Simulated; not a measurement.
The calculation used DFT PBE, scalar-relativistic, plane waves, PAW. The screen uses 420 eV, coarse Γ-centred meshes (up to 0.6 Å⁻¹ on the start cell), Gaussian smearing of 0.2 eV, tolerances of 0.08 eV/Å and 0.8 GPa and 16 steps at most, with the symmetry of each start kept. No spin polarisation. Energies are free energies per atom, good to about 0.1 eV/atom between metallic cells, end volumes are rough, and groups of ends are read at 0.1 Å.

Two unrelaxed guesses for KTi4Zn2:

A.

Space group P4/mmm (No. 123). a = 5.356 Å, b = 5.356 Å, c = 5.187 Å, α = 90.00°, β = 90.00°, γ = 90.00°
```csv
atom,site,symmetry,x,y,z
K,1b,4/mmm,0.0000,0.0000,0.5000
Ti,4l,m2m.,0.3058,0.0000,0.0000
Zn,2h,4mm,0.5000,0.5000,0.7207
```

B.

Space group P4/mmm (No. 123). a = 4.300 Å, b = 4.300 Å, c = 8.400 Å, α = 90.00°, β = 90.00°, γ = 90.00°
| atom | site | symmetry | x | y | z |
| --- | --- | --- | --- | --- | --- |
| K | 1b | 4/mmm | 0.0000 | 0.0000 | 0.5000 |
| Ti | 4i | 2mm. | 0.0000 | 0.5000 | 0.8150 |
| Zn | 1a | 4/mmm | 0.0000 | 0.0000 | 0.0000 |
| Zn | 1c | 4/mmm | 0.5000 | 0.5000 | 0.0000 |

Question: Compare their energies before and after the relaxation.

Answer: As given, B is lower by 0.83 eV/atom. Relaxed, B is lower by 0.83 eV/atom, so the order holds. A goes from P4/mmm at 21.3 Å³/atom to P4/mmm at 29.7 Å³/atom and gains 0.31 eV/atom. B goes from P4/mmm at 22.2 Å³/atom to P4/mmm at 22.6 Å³/atom and gains 0.30 eV/atom. The closest pair in A goes from Ti–Ti at 2.08 Å to Ti–Ti at 1.93 Å. The closest pair in B goes from Ti–Zn at 2.65 Å to Ti–Ti and Zn–Zn at 2.68 Å. At the end: counting all near atoms (those within 1.25 times the shortest distance at each site; a plus sign parts nearer from farther groups), A has K 8+8, Ti 1, Zn 1 and B has K 12, Ti 8, Zn 12.

Of two of the runs behind this (PBE cell relaxation; inputs of 7 atoms), the shorter needed 36 s of wall time and the longer 58 s, on one thread of Intel Xeon 6975P-C (Granite Rapids). Launch command: `dft run input.yaml --threads 1 --pin off --max-ram 2560MiB --backend cpu --events-out ev --progress --plain --runs-dir out`. The hosts were shared with other jobs. The program was a development build.
